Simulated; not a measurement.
Input, command and steps of a relaxation.

```yaml
crystal:
  lattice:
    - [-3.2648238, -3.2648238, 3.2648238]
    - [-3.2648238, 3.2648238, -3.2648238]
    - [1.6324119, -4.8972357, -4.8972357]
  atoms:
    - { symbol: Al, position: [0.6676381418, 0.6727196802, 0.6666285918] }
    - { symbol: Al, position: [0.6705962245, 0.172029077, 0.6684577369] }
    - { symbol: Al, position: [0.1616127723, 0.1614469255, 0.6694209741] }
    - { symbol: Al, position: [0.3283216499, 0.8237254727, 0.3308215141] }
    - { symbol: Al, position: [0.3408243228, 0.3341393593, 0.3328228488] }
    - { symbol: Al, position: [0.499276188, 0.5000391696, 0.0018378837] }
    - { symbol: Ta, position: [0.1588738993, 0.6641864037, 0.6651066726] }
    - { symbol: Ta, position: [0.8289516443, 0.8325546842, 0.3323033121] }
    - { symbol: Ta, position: [0.839385718, 0.3323741859, 0.3356598868] }
    - { symbol: Ta, position: [0.9991181874, 0.49972647, 0.9990090665] }
    - { symbol: Ta, position: [0.5025451461, 0.9989668014, 0.9994189808] }
    - { symbol: Ta, position: [0.9992683766, 0.9996193964, 0.0013944573] }
  symmetry: { detect: false }
basis:
  ecutwfc: 420
kpoints:
  mp_grid: { grid: [3, 3, 2], shift: [0.0, 0.0, 0.5] }
hamiltonian:
  xc: pbe
scf:
  occupations: { method: gaussian, width: 0.1 }
  lower_state_search: "off"
output:
  forces: true
  stress: true
  eigenvalues: true
relax:
  adjacent_minimum: "off"
  f_tol: 0.04
  max_steps: 50
  cell: { stress_tol: 0.3 }
```

```bash
dft run input.yaml --threads 4 --pin off --max-ram 9216MiB --backend cpu --events-out ev --progress --plain --runs-dir out
```

Level of theory: DFT PBE, scalar-relativistic, plane waves, PAW.

Of 8 frames 8 are shown, positions in Å and forces in eV/Å; the SCF threshold varies from step to step. Steps run on the plane waves of an earlier cell, with a Pulay correction in the pressure. The basis is chosen afresh for the last frame, the zero of the energies, and at times for earlier ones too; energy and pressure step there, also at an unchanged geometry. The mark taken_back stands on steps that the optimiser undid.

```xyz
12
Lattice="-3.2648 -3.2648 3.2648 -3.2648 3.2648 -3.2648 1.6324 -4.8972 -4.8972" Properties=species:S:1:pos:R:3:forces:R:3 pbc="T T T" step=1 free_energy_over_end_meV_per_atom=72.98 pressure_GPa=-2.75
Al   -3.2878   -3.2480   -3.2812    0.2497   -0.1491    0.1051
Al   -1.6598   -4.9013   -1.6459    0.1879   -0.1432    0.3232
Al    0.0380   -3.2789   -3.2778   -0.1927    0.0832   -0.0748
Al   -3.2212   -0.0027   -3.2375   -0.2116    0.2924   -0.3315
Al   -1.6603   -1.6517   -1.6081    0.0789    0.1398   -0.1469
Al   -3.2596   -0.0065   -0.0115    0.0774    0.1022    0.1199
Ta   -1.6014   -1.6074   -4.9069   -0.4183   -0.3044   -0.1063
Ta   -4.8821   -1.6156   -1.6391   -0.1934   -0.3926   -0.2702
Ta   -3.2777   -3.2991    0.0115    0.2536    0.3413   -0.1972
Ta   -3.2627   -6.5228   -3.2620    0.2176    0.4251    0.3167
Ta   -3.2707   -3.2737   -6.5151   -0.0450    0.1584    0.2423
Ta   -6.5237   -0.0057   -0.0080   -0.0042   -0.5533    0.0196
12
Lattice="-3.1349 -3.2236 3.2249 -3.1439 3.1689 -3.2887 1.4808 -4.8160 -4.9046" Properties=species:S:1:pos:R:3:forces:R:3 pbc="T T T" step=2 free_energy_over_end_meV_per_atom=54.42 pressure_GPa=5.95
Al   -3.1437   -3.3663   -3.2622    0.1316   -0.4089    0.0924
Al   -1.5607   -4.8758   -1.5197    0.1685    0.0353    0.3415
Al   -0.1039   -3.2583   -3.3286   -0.0959   -0.1742   -0.1767
Al   -3.1850    0.1206   -3.3397   -0.0555    0.1192    0.2568
Al   -1.6067   -1.5387   -1.7690   -0.0841    0.1051   -0.5174
Al   -3.1222   -0.0465   -0.0539    0.0268   -0.2792   -0.3726
Ta   -1.7286   -1.6545   -4.9166    0.2179    0.5333    0.7017
Ta   -4.7584   -1.6968   -1.8389    0.4865    0.8292    0.0749
Ta   -3.1295   -3.1371   -0.1366   -0.4123   -0.4716    0.2951
Ta   -3.1361   -6.3687   -3.1996   -0.3965   -0.7996   -0.4604
Ta   -3.2830   -3.2580   -6.4724   -0.0009   -0.2822   -0.2086
Ta   -6.2664   -0.2284   -0.0346    0.0141    0.7935   -0.0265
12
Lattice="-3.1292 -3.2825 3.2815 -3.1378 3.2428 -3.3299 1.5006 -4.8875 -4.9499" Properties=species:S:1:pos:R:3:forces:R:3 pbc="T T T" step=3 free_energy_over_end_meV_per_atom=21.36 pressure_GPa=1.03
Al   -3.1022   -3.4752   -3.2272    0.0175   -0.2484    0.1195
Al   -1.5492   -5.0310   -1.4613    0.0731   -0.1285    0.1839
Al   -0.0911   -3.3609   -3.3001   -0.0123   -0.1965   -0.0270
Al   -3.1924    0.2033   -3.4317   -0.0144    0.1739    0.0007
Al   -1.6228   -1.5091   -1.8531   -0.0303    0.1139   -0.2156
Al   -3.1177   -0.0744   -0.0609    0.0286   -0.1446   -0.1397
Ta   -1.6905   -1.6665   -4.8771    0.1450    0.2160    0.1278
Ta   -4.6963   -1.6357   -1.8585    0.0560    0.1054    0.0053
Ta   -3.1086   -3.1727   -0.1310   -0.2227    0.0760    0.1603
Ta   -3.1633   -6.4900   -3.2431   -0.0300   -0.1957   -0.2288
Ta   -3.2270   -3.2757   -6.5418   -0.0695   -0.0151   -0.0597
Ta   -6.2619   -0.1453   -0.0505    0.0591    0.2436    0.0732
12
Lattice="-3.0478 -3.3134 3.3883 -3.0513 3.2679 -3.4373 1.4539 -4.8665 -5.0488" Properties=species:S:1:pos:R:3:forces:R:3 pbc="T T T" step=4 free_energy_over_end_meV_per_atom=5.00 pressure_GPa=0.84
Al   -2.9977   -3.5449   -3.1730    0.0129   -0.1193    0.1546
Al   -1.5539   -5.1866   -1.3614   -0.0125    0.0201    0.0646
Al   -0.1197   -3.4804   -3.2104   -0.0042   -0.1373    0.0437
Al   -3.1219    0.2818   -3.6291   -0.0457    0.0574   -0.0018
Al   -1.5813   -1.4105   -1.9667    0.0187    0.0552    0.0022
Al   -3.0374   -0.0405   -0.0915    0.0506   -0.1168    0.0289
Ta   -1.6090   -1.7273   -4.8998    0.1971    0.1624   -0.1475
Ta   -4.5723   -1.5591   -1.9573   -0.0253   -0.1691   -0.0319
Ta   -3.0229   -3.1114   -0.1770   -0.1420    0.1921    0.1326
Ta   -3.0960   -6.4872   -3.3554   -0.0040    0.0247   -0.1381
Ta   -3.1332   -3.2001   -6.7344   -0.1043   -0.0021   -0.1559
Ta   -6.0839   -0.0807   -0.0775    0.0588    0.0323    0.0486
12
Lattice="-2.9430 -3.3584 3.5231 -2.9522 3.3234 -3.5673 1.4145 -4.8754 -5.1795" Properties=species:S:1:pos:R:3:forces:R:3 pbc="T T T" step=5 free_energy_over_end_meV_per_atom=8.35 pressure_GPa=0.20 taken_back
Al   -2.8425   -3.6010   -3.1353   -0.1904    0.0212   -0.1394
Al   -1.5448   -5.3361   -1.2669    0.1834    0.2227   -0.2682
Al   -0.1429   -3.6365   -3.1530    0.1936    0.2789   -0.0962
Al   -3.0396    0.3382   -3.8163    0.0835    0.0465    0.1316
Al   -1.5126   -1.3324   -2.0642   -0.0076   -0.0869    0.0671
Al   -2.9414   -0.0075   -0.1329    0.1108    0.0381    0.1192
Ta   -1.4839   -1.7563   -4.9854   -0.1555   -0.3266    0.0579
Ta   -4.4454   -1.5372   -2.0655   -0.1050    0.1718    0.0046
Ta   -2.9254   -3.0440   -0.1872    0.0602   -0.0900   -0.1446
Ta   -2.9889   -6.4947   -3.4871   -0.0679    0.2524    0.2054
Ta   -3.0160   -3.1164   -6.9805    0.0478   -0.3877    0.1094
Ta   -5.8566   -0.0031   -0.1092   -0.1529   -0.1403   -0.0468
12
Lattice="-2.9911 -3.3430 3.4727 -2.9953 3.3056 -3.5143 1.4373 -4.8711 -5.1239" Properties=species:S:1:pos:R:3:forces:R:3 pbc="T T T" step=6 free_energy_over_end_meV_per_atom=0.50 pressure_GPa=0.08
Al   -2.9271   -3.5807   -3.1493    0.0357    0.0611   -0.0491
Al   -1.5312   -5.2386   -1.3279    0.0051   -0.0089    0.0248
Al   -0.1001   -3.5623   -3.1963   -0.0649    0.0304   -0.0022
Al   -3.0700    0.3289   -3.7302    0.0160   -0.0407    0.0332
Al   -1.5386   -1.3748   -2.0141   -0.0237   -0.0162   -0.0501
Al   -2.9790   -0.0353   -0.0974    0.0181    0.0327    0.0221
Ta   -1.5355   -1.7492   -4.9503    0.0159   -0.0339    0.0596
Ta   -4.5108   -1.5332   -2.0220   -0.0488   -0.0206   -0.0262
Ta   -2.9848   -3.0667   -0.1818    0.0845    0.0217    0.0329
Ta   -3.0350   -6.4888   -3.4078   -0.0321   -0.0004   -0.0585
Ta   -3.0645   -3.1686   -6.8681   -0.0376   -0.0287    0.0012
Ta   -5.9638   -0.0490   -0.0864    0.0320    0.0037    0.0123
12
Lattice="-2.9995 -3.3474 3.4688 -2.9944 3.3119 -3.4992 1.4491 -4.8812 -5.1141" Properties=species:S:1:pos:R:3:forces:R:3 pbc="T T T" step=7 free_energy_over_end_meV_per_atom=0.27 pressure_GPa=-0.01
Al   -2.9171   -3.5761   -3.1478   -0.0303    0.0142   -0.0044
Al   -1.5298   -5.2488   -1.3198   -0.0053   -0.0091    0.0090
Al   -0.1070   -3.5709   -3.1850    0.0108    0.0005    0.0003
Al   -3.0692    0.3185   -3.7059    0.0024    0.0079    0.0084
Al   -1.5408   -1.3787   -2.0116    0.0080   -0.0047    0.0000
Al   -2.9773   -0.0304   -0.0949    0.0012   -0.0065   -0.0023
Ta   -1.5164   -1.7480   -4.9381    0.0135   -0.0067    0.0196
Ta   -4.5237   -1.5430   -2.0031    0.0255    0.0276   -0.0273
Ta   -2.9794   -3.0700   -0.1723   -0.0176   -0.0092    0.0074
Ta   -3.0302   -6.4968   -3.4029    0.0018   -0.0029    0.0336
Ta   -3.0581   -3.1741   -6.8404   -0.0072   -0.0204   -0.0132
Ta   -5.9734   -0.0474   -0.0730   -0.0027    0.0093   -0.0310
12
Lattice="-2.9995 -3.3474 3.4688 -2.9944 3.3119 -3.4992 1.4491 -4.8812 -5.1141" Properties=species:S:1:pos:R:3:forces:R:3 pbc="T T T" step=8 free_energy_over_end_meV_per_atom=0.00 pressure_GPa=0.01
Al   -2.9171   -3.5761   -3.1478   -0.0306    0.0142   -0.0042
Al   -1.5298   -5.2488   -1.3198   -0.0053   -0.0092    0.0088
Al   -0.1070   -3.5709   -3.1850    0.0110    0.0004    0.0010
Al   -3.0692    0.3185   -3.7059    0.0024    0.0079    0.0079
Al   -1.5408   -1.3787   -2.0116    0.0081   -0.0046   -0.0001
Al   -2.9773   -0.0304   -0.0949    0.0012   -0.0066   -0.0026
Ta   -1.5164   -1.7480   -4.9381    0.0135   -0.0066    0.0197
Ta   -4.5237   -1.5430   -2.0031    0.0255    0.0276   -0.0271
Ta   -2.9794   -3.0700   -0.1723   -0.0176   -0.0092    0.0073
Ta   -3.0302   -6.4968   -3.4029    0.0019   -0.0029    0.0335
Ta   -3.0581   -3.1741   -6.8404   -0.0073   -0.0204   -0.0132
Ta   -5.9734   -0.0474   -0.0730   -0.0028    0.0092   -0.0309
```

The run took 29 s on 4 threads of Arm Neoverse V1, on a shared host, peak memory 0.58 GiB.

The k mesh is coarse. Spin–orbit coupling is left out, which can shift energies with elements as heavy as these.